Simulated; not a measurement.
Computed with an electronic-structure code, DFT PBE, scalar-relativistic, plane waves, PAW. Settings: cutoff 420 eV, Γ-centred meshes spaced at most about 0.3 Å⁻¹, and about 0.25 Å⁻¹ or finer for metals (2π included), Gaussian smearing. No spin polarisation.

Temperature and zero-point effects are left out.

Two relaxed structures of Mo2C3:

1. Space group Amm2 (No. 38), orthorhombic, a = 5.421 Å, b = 5.079 Å, c = 5.186 Å. Mo has 4 C at 2.29 Å, 1 Mo at 2.36 Å and 3 Mo at 2.60–2.72 Å; C on a site of symmetry m has 1 C at 1.31 Å and 4 Mo at 2.29 Å; around C on a site of symmetry mm2 lie 2 C at 1.31 Å.

2. Space group P4/mmm (No. 123), tetragonal, a = 3.608 Å, c = 5.449 Å. Mo has 4 C at 2.29 Å and 4 Mo at 2.55 Å; around C on a site of symmetry 4mm lie 1 C at 1.31 Å and 4 Mo at 2.29 Å; around C on a site of symmetry 4/mmm lie 2 C at 1.31 Å.

Problem. Which form is favoured at zero pressure, and by what margin per atom?

Solution. They are level within the accuracy (3 meV/atom apart, with cell 1 the lower in these runs). Cell 1 has space group Amm2 (No. 38), 14.3 Å³/atom and no gap on its mesh; cell 2 has space group P4/mmm (No. 123), 14.2 Å³/atom and no gap. Cell 1 and cell 2 both hold C–C units of three or more atoms. Even the lower one lies +0.89 eV/atom against the reference forms of the elements (uncorrected), so neither is stable at this level. Origin: cell 1, invented, then shaken at random and relaxed again; cell 2, invented. The lowest form computed isn't among them: it has space group P-3m1 (No. 164), 9.4 Å³/atom and lies 0.32 eV/atom below the best shown.

The k mesh leaves some 4 meV/atom of noise in the energy of each metallic cell. Cells relaxed within their symmetry can be saddle points. Some structure types and database cells were kept out of the candidates from the start, so a known form may be missing.

Both cells contain C3 units with C–C distances of 1.31 Å, typical of cumulated double bonds as in allene, and the Mo–C contacts are equally alike. The difference lies in the metal sublattice: four equal Mo–Mo distances of 2.55 Å in the tetragonal cell give way to one of 2.36 Å and three longer ones in the orthorhombic cell. The closely related cell metrics suggest that the second pattern is a paired distortion of the first. Stronger bonding within the pairs is probably offset by weaker d–d overlap between them, so the energy gives no clear preference for pairing.

The large energy above the elements fits the chemistry. Allenide-like C3 units suit strongly electropositive metals, whereas molybdenum usually gains more from covalent d–p bonding to separate carbon atoms in dense carbides. The much more compact P-3m1 form is indeed lower, yet it too remains above the elements. Whether a Fermi-surface instability drives the pairing can't be judged without the band structure.
